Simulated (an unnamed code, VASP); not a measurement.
Two plane-wave programs on CoO

```
Co O
1.0
     2.82845    0.00000    0.00000
    -1.41423    2.44951    0.00000
     0.00000    0.00000    2.72172
Co O
1 1
Cartesian
  0.0000 0.0000 1.3609
  1.4142 0.8165 0.0000
```

The cell was built by a generator and needn't be a form met in nature.

Alike in both runs: task relaxation of cell and atoms; functional PBE; dispersion D3(BJ); k mesh 8 × 8 × 7; occupations fermi-dirac, width 0.05 eV; collinear spin, ferromagnetic start.

```csv
,VASP,unnamed code
version,VASP 6.6.1,unnamed code
potentials or method,"VASP PAW PBE potentials, release 64 (Co, O)",unnamed-code PAW
plane-wave cutoff (eV),600,420
valence electrons in the cell,15,23
```

|  | VASP | unnamed code | unnamed code less VASP |
| --- | --- | --- | --- |
| gap on the k mesh at the Fermi level, each at its own relaxed structure (eV) | none | none | - |
| net moment per atom (μB) | 1.50 | 1.50 | 0.000 |
| size of the moment on the site where the two differ most (μB) | 2.54 | 2.50 | -0.045 |
| relaxed volume (Å³/atom) | 9.20 | 9.23 | +0.030 |
| relaxed cell length with the largest relative difference (Å) | 2.706 | 2.712 | +0.0059 |
| energy change over the relaxation (meV/atom) | -3 | -3 | +0.7 |

Site moments also hang on the region over which each program counts them. A gap of «none» marks a metal or a gap that the smearing closes. The two sets of potentials don't hold the same shells in valence.

Caveats: a cell with one magnetic atom can't hold antiferromagnetic order, which such compounds often take; semilocal functionals often make such compounds metallic where correlation or magnetic order opens a gap, which also shifts bond lengths; pairwise dispersion overbinds metals, which lowers pressure and volume; the plane-wave basis is chosen anew once the cell has moved, so the energies of steps on either side of that aren't comparable (unnamed code); the pressure holds a Pulay correction of +0.8 GPa for the finite cutoff (unnamed code). With open d or f shells a metallic result of PBE can be an artefact of self-interaction; +U or a hybrid may open a gap.

Cost of the runs:

|  | VASP | unnamed code |
| --- | --- | --- |
| wall time | not given | 13 s |
| run on | 1 core | 2 threads |
| processor | AMD EPYC 7R43 (Zen 3) | Arm Neoverse V2 |
| launch command | `mpirun -np 1 vasp_std > vasp.out` | `dft run input.yaml --threads 2 --pin off --max-ram 5632MiB --backend cpu --events-out ev --progress --plain --runs-dir out` |

Each time is that of a single run on a shared host, so it is rough. The unnamed code's time covers its whole relaxation, of 7 steps. The unnamed code was a development build. These times show the scale of the cost.
